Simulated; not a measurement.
The calculation used an electronic-structure code, DFT PBE, scalar-relativistic, plane waves, PAW. Settings: cutoff 420 eV, Γ-centred meshes spaced at most about 0.3 Å⁻¹, and about 0.25 Å⁻¹ or finer for metals (2π included), Gaussian smearing. No spin polarisation.

All energies are static (0 K, no zero-point motion).

Two forms of Ge₄MoPt were relaxed alike.

A.

```
Ge Mo Pt
1.0
     3.43559    0.00000    0.00000
     0.00000    3.43559    0.00000
     0.00000    0.00000    8.30942
Ge Mo Pt
4 1 1
Direct
  0.00000 0.00000 0.66349
  0.50000 0.50000 0.84113
  0.00000 0.00000 0.33651
  0.50000 0.50000 0.15887
  0.00000 0.00000 0.00000
  0.50000 0.50000 0.50000
```

B.

```
Ge Mo Pt
1.0
     7.21742    0.00000    0.00000
     0.00000    3.53539    0.00000
    -0.82678    0.00000    8.01995
Ge Mo Pt
8 2 2
Direct
  0.25237 0.75000 0.50799
  0.94915 0.75000 0.32170
  0.74763 0.25000 0.49201
  0.05085 0.25000 0.67830
  0.13862 0.25000 0.08694
  0.52178 0.25000 0.86901
  0.86138 0.75000 0.91306
  0.47822 0.75000 0.13098
  0.23557 0.75000 0.85513
  0.76443 0.25000 0.14488
  0.41617 0.25000 0.34215
  0.58383 0.75000 0.65785
```

Question: Which is lower in energy, and by how much?

Answer: B is lower, by 107 meV/atom. A has space group P4/mmm (No. 123), 16.3 Å³/atom and no gap on its mesh; B has space group P2_1/m (No. 11), 17.1 Å³/atom and no gap. Counting Ge atoms around Mo and Pt (those within 1.25 times the shortest such distance or 1.15 times the sum of covalent radii), A has Mo 10, Pt 10 and B has Mo 9, Pt 6. B holds Ge–Ge pairs (shortest 2.52 Å); in A the shortest Ge–Ge distance is 2.64 Å, near bonding range too. The lower one is the more open, so pressure narrows the difference. Both come from invented guesses.

These runs have no spin–orbit coupling, which can matter for Pt. Cells relaxed within their symmetry can be saddle points.
